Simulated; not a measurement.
Theory: DFT PBE, scalar-relativistic, plane waves, PAW. All cells share a 420 eV cutoff and Γ-centred k meshes spaced about 0.3 Å⁻¹ or finer (0.25 for metals, 2π included). No spin polarisation.

These are static total energies at zero pressure.

Two relaxed structures of Cd2SbO2:

A.

```
Cd Sb O
1.0
     3.17036    0.00000    0.00000
     0.00000    3.17036    0.00000
     0.00000    0.00000    8.95932
Cd Sb O
2 1 2
Direct
  0.50000 0.50000 0.33152
  0.00000 0.00000 0.65841
  0.00000 0.00000 0.00311
  0.00000 0.00000 0.24891
  0.50000 0.50000 0.57806
```

B.

```
Cd Sb O
1.0
    -1.66803    1.66803    7.61099
     1.66803   -1.66803    7.61099
     1.66803    1.66803   -7.61099
Cd Sb O
2 1 2
Direct
  0.16978 0.16978 0.00000
  0.83022 0.83022 0.00000
  0.50000 0.50000 0.00000
  0.66879 0.66879 0.00000
  0.33121 0.33121 0.00000
```

Question: Which would you expect to be lower, and how large is the difference?

Answer: A is lower, by 49 meV/atom. A has space group P4mm (No. 99), 18.0 Å³/atom and no gap on its mesh; B has space group I4/mmm (No. 139), 16.9 Å³/atom and no gap. Counting O atoms around Cd and Sb (those within 1.25 times the shortest such distance or 1.15 times the sum of covalent radii; the shortest distance is added where it is long for a bond; a slash parts the counts of unlike sites), A has Cd 4/5, Sb 1 and B has Cd 5, Sb 2 from 2.6 Å. The lower one is the more open, so pressure narrows the difference. In A, around Cd on its first site lie 1 O at 2.21 Å and 4 O at 2.36 Å; Sb has 1 O at 2.20 Å and 1 Cd at 3.09 Å; O on its first site has 1 Sb at 2.20 Å and 4 Cd at 2.36 Å; 2 more sites not described. In B, Cd has 5 O at 2.36–2.46 Å; Sb is surrounded by 2 O at 2.57 Å; O is surrounded by 5 Cd at 2.36–2.46 Å and 1 Sb at 2.57 Å. Both come from trial cells of a structure search, whose lowest cell (Pm, 18.4 Å³/atom) lies 22 meV/atom below the lower of the two.

These runs have no spin–orbit coupling, which can matter for Sb. In P4mm, I4/mmm an odd number of electrons in the primitive cell allows no gap without spin; a larger cell or a magnetic state could open one. A has imaginary phonons (to 177i cm⁻¹), so it is a saddle point at this level. A kick in its own cell came back all the same. Other cells relaxed within their symmetry can be saddle points. Some types were kept out of the candidates beforehand, so the set may lack a known form.

Wall time of the runs, where recorded: PBE cell relaxation (3 runs, 5 to 10 atoms), 71 s to 2.7 min each on 1 to 4 threads; PBE phonon run, 3.8 min on 3 threads. They ran on Intel Xeon 6975P-C (Granite Rapids). Launch command of the longest: `dft run input.yaml --threads 3 --pin off --max-ram 7680MiB --backend cpu --events-out ev --progress --plain --runs-dir out`. The times give a sense of scale, and aren't a controlled comparison. The hosts were shared, and the program was a development build.
